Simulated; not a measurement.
# Nb3Rh: the cost of one run

Computed with an electronic-structure code (DFT PBE, scalar-relativistic, plane waves, PAW, unless a step's input says otherwise).

## (1) The starting structure

It takes space group Pm-3n (No. 223, cubic). Conventional cell: a = 5.115 Å, b = 5.115 Å, c = 5.115 Å, α = 90.00°, β = 90.00°, γ = 90.00°. Nb (site symmetry -4m2) is surrounded by 2 Nb at 2.56 Å and 4 Rh at 2.86 Å. Rh (site symmetry m-3) has 12 Nb at 2.86 Å as nearest neighbours.

Structure file:

```
CELL_PARAMETERS angstrom
5.11500 0.00000 0.00000
0.00000 5.11500 0.00000
0.00000 0.00000 5.11500
ATOMIC_POSITIONS crystal
Nb 0.25000 0.00000 0.50000
Nb 0.50000 0.75000 0.00000
Nb 0.75000 0.00000 0.50000
Nb 0.50000 0.25000 0.00000
Nb 0.00000 0.50000 0.75000
Nb 0.00000 0.50000 0.25000
Rh 0.00000 0.00000 0.00000
Rh 0.50000 0.50000 0.50000
```

This is candidate A: structure reported for this formula (Pm-3n, No. 223).

(A quick probe on a coarse mesh, which set the mesh and smearing, is not shown.)

## (3) Rough relaxation on the coarse mesh (candidate A)

input.yaml

```yaml
crystal:
  lattice:
    - [5.115, 0.0, 0.0]
    - [0.0, 5.115, 0.0]
    - [0.0, 0.0, 5.115]
  atoms:
    - { symbol: Nb, position: [0.25, 0.0, 0.5] }
    - { symbol: Nb, position: [0.5, 0.75, 0.0] }
    - { symbol: Nb, position: [0.75, 0.0, 0.5] }
    - { symbol: Nb, position: [0.5, 0.25, 0.0] }
    - { symbol: Nb, position: [0.0, 0.5, 0.75] }
    - { symbol: Nb, position: [0.0, 0.5, 0.25] }
    - { symbol: Rh, position: [0.0, 0.0, 0.0] }
    - { symbol: Rh, position: [0.5, 0.5, 0.5] }
basis:
  ecutwfc: 420
kpoints:
  mp_grid: { grid: [4, 4, 4] }
hamiltonian:
  xc: pbe
scf:
  occupations: { method: gaussian, width: 0.1 }
  lower_state_search: "off"
output:
  forces: true
  stress: true
  eigenvalues: true
relax:
  adjacent_minimum: "off"
  f_tol: 0.04
  max_steps: 70
  cell: { stress_tol: 0.4 }
```

The run is started by

```bash
> dft run input.yaml --threads 1 --pin off --max-ram 2560MiB --backend cpu --events-out ev --progress --plain --runs-dir out
```

Q: Estimate wall time and peak memory on 1 thread of Intel Xeon Platinum 8488C (Sapphire Rapids), shared host.

About 27 s, with a peak of 0.49 GiB.
